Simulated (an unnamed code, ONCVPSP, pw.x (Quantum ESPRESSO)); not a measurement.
pw.x on diamond Sm: one setting changed

Potential: optimised norm-conserving Vanderbilt (ONCV), ONCVPSP 4.0.1.1 (patched build), LDA (Perdew-Wang 92); core [Kr] 4d10, reference 4f5.5 5s2 5p6 5d0.5 6s2; waves: 5s+6s: rc 2.45 bohr, ncon 5, nbas 9, qcut 6.4 1/bohr, 2 projectors; 5p: rc 2.65 bohr, ncon 4, nbas 8, qcut 4.2 1/bohr, 3 projectors, debl 2.3 Ha; 5d: rc 2.80 bohr, ncon 5, nbas 9, qcut 3.8 1/bohr, 1 projector; 4f: rc 1.60 bohr, ncon 3, nbas 8, qcut 9.9 1/bohr, 3 projectors, debl 3.1 Ha; local part: polynomial inside 1.55 bohr (lpopt 5, dvloc0 1 Ha); core correction: Teter function fitted to the true core (icmod 2), fcfact 0.45.

The reference run (k-mesh 9³, cutoffs 115/460 Ry, Fermi–Dirac 0.01 Ry, mixing_beta 0.4, conv_thr 1e-9, no spin) gives -1.69 GPa at 19.557 Å³/atom, where all-electron LAPW gives 0.15 GPa. This run, with its own iteration cap, changes smearing to fermi, a wrong or extreme entry chosen on purpose.

```
&control
  calculation='scf', prefix='x', pseudo_dir='./', outdir='./tmp', tstress=.true., disk_io='none'
/
&system
  ibrav=0, nat=2, ntyp=1, ecutwfc=115, ecutrho=460, nbnd=26,
  occupations='smearing', smearing='fermi', degauss=0.01
/
&electrons
  conv_thr=1e-09, mixing_beta=0.4, electron_maxstep=70
/
ATOMIC_SPECIES
Sm 1.0 Sm.UPF
CELL_PARAMETERS angstrom
  0.00000000 2.69422635 2.69422635
  2.69422635 0.00000000 2.69422635
  2.69422635 2.69422635 0.00000000
ATOMIC_POSITIONS crystal
Sm 0.0000 0.0000 0.0000
Sm 0.2500 0.2500 0.2500
K_POINTS automatic
9 9 9 0 0 0
```

```bash
pw.x < Sm.scf.in > Sm.scf.out
```

Question: How does the run end?

Answer: It stops with "set_occupations: smearing fermi unknown".

```
Error in routine  set_occupations (1):
      smearing fermi unknown
```

Cost: one of the runs behind this, made with ONCVPSP, took 9.2 s of wall time on one thread of Arm Neoverse N1. The command was `oncvpsp.x < Sm.dat > Sm.out`. The host was shared with other jobs, which can slow a run. Quantum ESPRESSO was version 7.5.
